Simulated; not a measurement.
Computed with an electronic-structure code, DFT PBE, scalar-relativistic, plane waves, PAW. All cells share a 420 eV cutoff and Γ-centred k meshes spaced about 0.3 Å⁻¹ or finer (0.25 for metals, 2π included). No spin polarisation.

Temperature and zero-point effects are left out.

Two relaxed structures of La2Te3:

A.

```cif
data_structure
_symmetry_space_group_name_H-M 'P6/mmm'
_symmetry_Int_Tables_number 191
_cell_length_a 8.3829
_cell_length_b 8.3829
_cell_length_c 4.2338
_cell_angle_alpha 90.000
_cell_angle_beta 90.000
_cell_angle_gamma 120.000
_cell_volume 257.66
loop_
_atom_site_label
_atom_site_type_symbol
_atom_site_symmetry_multiplicity
_atom_site_Wyckoff_symbol
_atom_site_fract_x
_atom_site_fract_y
_atom_site_fract_z
_atom_site_occupancy
La1 La 2 d 0.33333 0.66667 0.50000 1
Te1 Te 3 f 0.50000 0.00000 0.00000 1
```

B.

```cif
data_structure
_symmetry_space_group_name_H-M 'P-4m2'
_symmetry_Int_Tables_number 115
_cell_length_a 4.4703
_cell_length_b 4.4703
_cell_length_c 9.0559
_cell_angle_alpha 90.000
_cell_angle_beta 90.000
_cell_angle_gamma 90.000
_cell_volume 180.97
loop_
_atom_site_label
_atom_site_type_symbol
_atom_site_symmetry_multiplicity
_atom_site_Wyckoff_symbol
_atom_site_fract_x
_atom_site_fract_y
_atom_site_fract_z
_atom_site_occupancy
La1 La 2 g 0.50000 0.00000 0.26306 1
Te1 Te 2 g 0.00000 0.50000 0.36519 1
Te2 Te 1 b 0.50000 0.50000 0.00000 1
```

Problem. Which form is favoured at zero pressure, and by what margin per atom?

Solution. B is lower, by 107 meV/atom. A has space group P6/mmm (No. 191), 51.5 Å³/atom and no gap on its mesh; B has space group P-4m2 (No. 115), 36.2 Å³/atom and a gap of 0.17 eV. Counting Te atoms around La (those within 1.25 times the shortest such distance or 1.15 times the sum of covalent radii), A has La 6 and B has La 7. The denser one is the lower, and pressure would at first widen the difference. Both come from trial cells of a structure search.

Spin–orbit coupling, which can matter for Te, is left out. Kohn–Sham gaps at this level usually fall short of measured ones. The missing spin–orbit coupling can work the other way here. The zero gap of P6/mmm may come from the functional, which often closes small gaps, or the cell may be a true semimetal. Small gaps are read on the mesh alone, and bands can cross between its points. With atoms moved at random, B came back. A had no clear such test and can be a saddle point.

Wall time of the runs, where recorded: PBE cell relaxation (2 runs, 5 atoms), 52 to 79 s each on one thread; PBE phonon run, 5.6 min on 3 threads. They ran on Intel Xeon 6975P-C (Granite Rapids). Launch command of the longest: `dft run input.yaml --threads 3 --pin off --max-ram 7680MiB --backend cpu --events-out ev --progress --plain --runs-dir out`. This isn't a like-for-like benchmark. The hosts were shared with other jobs. The program was a development build.
